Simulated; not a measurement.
MgO: the change of phonon entropy and phonon heat capacity with temperature

All results are calculated. Harmonic vibrational free energy, entropy and heat capacity at constant volume, per atom, from the force constants of a q mesh, imaginary modes left out; plane waves with PAW datasets, Gamma-centred k mesh.

Structure of every row (space group F-43m, No. 216):
```
cell vectors (Å)
   0.0000     2.3062     2.3062
   2.3062     0.0000     2.3062
   2.3062     2.3062     0.0000
atoms (fractions of the cell vectors)
Mg  0.50000  0.50000  0.50000
O   0.25000  0.25000  0.25000
```

Settings of every row: functional PBE; dispersion none; spin none; wave cutoff 420 eV; k mesh 8x8x8; occupations fixed; smearing width 0 eV; pressure 0 GPa; phonon method linear response; q mesh 4x4x4.

Limits: phonon interpolation lacks quadrupole term; the cell comes from a prototype or a list of computed structures and needn't be the stable phase.

| row | temperature (K) | phonon entropy (kB/atom) | phonon heat capacity (kB/atom) | phonon free energy (meV/atom) |
| --- | --- | --- | --- | --- |
| 1 | 200 | 1.064 | 1.653 | 65.6 |
| 2 | 300 | 1.857 | 2.232 | 52.9 |
| 3 | 400 | 2.544 | 2.522 | 33.9 |
| 4 | 500 | 3.125 | 2.678 | 9.4 |
| 5 | 600 | 3.622 | 2.77 | -19.8 |
| 6 | 700 | 4.054 | 2.828 | -52.9 |
| 7 | 800 | ? | ? | ? |
| 8 | 900 | 4.773 | 2.894 | -129.2 |
| 9 | 1000 | 5.079 | 2.914 | -171.6 |

Question: what phonon entropy and phonon heat capacity should row 7 give?

Worked fit of phonon entropy. Entropy rises as the heat capacity times the change of ln T, so take t = ln(T / 300 K). The shown rows have t = -0.4055, 0, 0.2877, 0.5108, 0.6931, 0.8473, 1.0986, 1.204. Least squares give phonon entropy = 1.8872 + 2.22173 × t + 0.36885 × t² kB/atom; a straight line predicts inner rows, each left out in turn, worse (root mean square 0.09 against 0.023 kB/atom). The rows lie off it by 0.017, -0.030, -0.013, 0.007, 0.018, 0.020, 0.000, -0.018 (root mean square 0.018 kB/atom), a smooth pattern that one more power would take up: the form is only approximate. The slope at t = 0, 2.22 kB/atom, estimates the heat capacity at 300 K. The withheld row has t = 0.9808, so the fit gives 1.8872 + 2.22173 × (0.9808) + 0.36885 × (0.9808)² = 4.421 kB/atom.

The calculation gave 4.434 kB/atom. The fit lies 0.013 kB/atom (0.32 % of the column's range) below it; its largest miss of a shown row is 0.030 kB/atom.

Worked fit of phonon heat capacity. At high temperature a harmonic heat capacity falls short of its limit by a term in 1/T², so take t = (100 K / T)². The shown rows have t = 0.25, 0.11111, 0.0625, 0.04, 0.02778, 0.02041, 0.01235, 0.01. Least squares give phonon heat capacity = 2.9892 − 8.0937 × t + 11.008 × t² kB/atom; a straight line predicts inner rows, each left out in turn, worse (root mean square 0.062 against 0.0081 kB/atom). The rows lie off it by -0.001, 0.006, -0.004, -0.005, -0.003, -0.001, 0.003, 0.005 (root mean square 0.0039 kB/atom), a smooth pattern that one more power would take up: the form is only approximate. The constant, 2.9892 kB/atom, is to be held against the harmonic limit of 3 k_B an atom. The withheld row has t = 0.01562, so the fit gives 2.9892 − 8.0937 × (0.01562) + 11.008 × (0.01562)² = 2.865 kB/atom.

The calculation gave 2.867 kB/atom. The fit lies 0.002 kB/atom (0.16 % of the column's range) below it; its largest miss of a shown row is 0.006 kB/atom.

The other values of row 7: phonon free energy -89.5 meV/atom.

Run time: the PBE phonon run behind this needed 1.9 min on one thread of Intel Xeon Platinum 8375C (Ice Lake), with a peak memory of 0.7 GiB. Command: `dft run input.yaml --threads 1 --pin off --max-ram 2560MiB --backend cpu --events-out ev --progress --plain --runs-dir out`. The host was shared, so the time is rough. The program was a development build.
